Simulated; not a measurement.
Method: DFT PBE, scalar-relativistic, plane waves, PAW. All cells share a 420 eV cutoff and Γ-centred k meshes spaced at most about 0.3 Å⁻¹ (about 0.25 or finer for metals, 2π included). No spin polarisation.

These are static total energies at zero pressure.

**Question.** Order these relaxed structures of Ti₂Si₃ by energy, lowest first, with the energy over the lowest of them.
A.

```cif
data_structure
_symmetry_space_group_name_H-M 'P-3m1'
_symmetry_Int_Tables_number 164
_cell_length_a 3.6180
_cell_length_b 3.6180
_cell_length_c 7.1875
_cell_angle_alpha 90.000
_cell_angle_beta 90.000
_cell_angle_gamma 120.000
_cell_volume 81.48
loop_
_atom_site_label
_atom_site_type_symbol
_atom_site_symmetry_multiplicity
_atom_site_Wyckoff_symbol
_atom_site_fract_x
_atom_site_fract_y
_atom_site_fract_z
_atom_site_occupancy
Ti1 Ti 2 d 0.33333 0.66667 0.19507 1
Si1 Si 1 a 0.00000 0.00000 0.00000 1
Si2 Si 2 d 0.33333 0.66667 0.57950 1
```

B.

```cif
data_structure
_symmetry_space_group_name_H-M 'P4mm'
_symmetry_Int_Tables_number 99
_cell_length_a 4.1158
_cell_length_b 4.1158
_cell_length_c 5.3547
_cell_angle_alpha 90.000
_cell_angle_beta 90.000
_cell_angle_gamma 90.000
_cell_volume 90.71
loop_
_atom_site_label
_atom_site_type_symbol
_atom_site_symmetry_multiplicity
_atom_site_Wyckoff_symbol
_atom_site_fract_x
_atom_site_fract_y
_atom_site_fract_z
_atom_site_occupancy
Ti1 Ti 2 c 0.00000 0.50000 0.16446 1
Si1 Si 1 a 0.00000 0.00000 0.43842 1
Si2 Si 2 c 0.00000 0.50000 0.68499 1
```

**Answer.** A (0 meV/atom), B (807 meV/atom). Forms: A La2O3 (A sesquioxide) type, P-3m1; B P4mm. Counting Si atoms around Ti (those within 1.25 times the shortest such distance or 1.15 times the sum of covalent radii, 1.27 where that leaves under three): A has Ti 7; B has Ti 4. A and B both hold Si–Si nets. Both come from invented guesses.

Cells relaxed within their symmetry can be saddle points. Some structure types and database cells were kept out of the candidates from the start, so a known form may be missing.
